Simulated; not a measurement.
These are results of an electronic-structure code, DFT PBE, scalar-relativistic, plane waves, PAW, and for the lanthanide a 4f-in-core norm-conserving potential, not measurements. All cells share a 690 eV cutoff and Γ-centred k meshes spaced about 0.3 Å⁻¹ or finer (0.25 for metals, 2π included). Collinear spin where magnetic atoms keep a moment.

Temperature and zero-point effects are left out.

Two forms of HoCoN2 were relaxed alike.

A. (ferromagnetic moments up to 1.9 μB)

```
CELL_PARAMETERS angstrom
3.27000 0.00000 0.00000
0.00000 3.27000 0.00000
0.00000 0.00000 4.43010
ATOMIC_POSITIONS crystal
Ho 0.00000 0.00000 0.50000
Co 0.50000 0.50000 0.00000
N 0.00000 0.00000 0.00000
N 0.50000 0.50000 0.50000
```

B. (ferromagnetic moments up to 1.2 μB)

```
CELL_PARAMETERS angstrom
3.73867 0.00000 0.00000
0.00000 3.73867 0.00000
0.00000 0.00000 3.26292
ATOMIC_POSITIONS crystal
Ho 0.50000 0.50000 0.50000
Co 0.00000 0.00000 0.00000
N 0.50000 0.00000 0.00000
N 0.00000 0.50000 0.00000
```

**Question.** Which form is favoured at zero pressure, and by what margin per atom?

**Answer.** B is lower, by 0.38 eV/atom. A has Ho and Co ordered on rock salt sites, space group P4/mmm (No. 123), 11.8 Å³/atom and no gap on its mesh; B has space group P4/mmm (No. 123), 11.4 Å³/atom and no gap. Counting N atoms around Co and Ho (those within 1.25 times the shortest such distance or 1.15 times the sum of covalent radii, 1.27 where that leaves under three), A has Ho 6, Co 6 and B has Ho 8, Co 4. The denser one is the lower, and pressure would at first widen the difference. In A, Ho is surrounded by 6 N at 2.22–2.31 Å and 8 Co at 3.20 Å; Co has 6 N at 2.22–2.31 Å and 8 Ho at 3.20 Å; N on its first site is surrounded by 2 Ho at 2.22 Å and 4 Co at 2.31 Å; 1 more site not described. In B, Ho is surrounded by 8 N at 2.48 Å and 8 Co at 3.11 Å; Co has 4 N at 1.87 Å and 8 Ho at 3.11 Å; around N lie 2 Co at 1.87 Å and 4 Ho at 2.48 Å. Both come from trial cells of a structure search.

Another magnetic order may lie lower. Cells relaxed within their symmetry can be saddle points.

The lanthanide is trivalent by construction, without f bands, f moments or other valences.

Time and hardware: of two of the runs behind this (PBE cell relaxation; inputs of 4 atoms), the shorter needed 3.5 min of wall time and the longer 4.3 min, on one thread of Arm Neoverse V1. Launch command: `dft run input.yaml --threads 1 --pin off --max-ram 2816MiB --backend cpu --events-out ev --progress --plain --runs-dir out`. The hosts were shared with other jobs. The program was a development build.
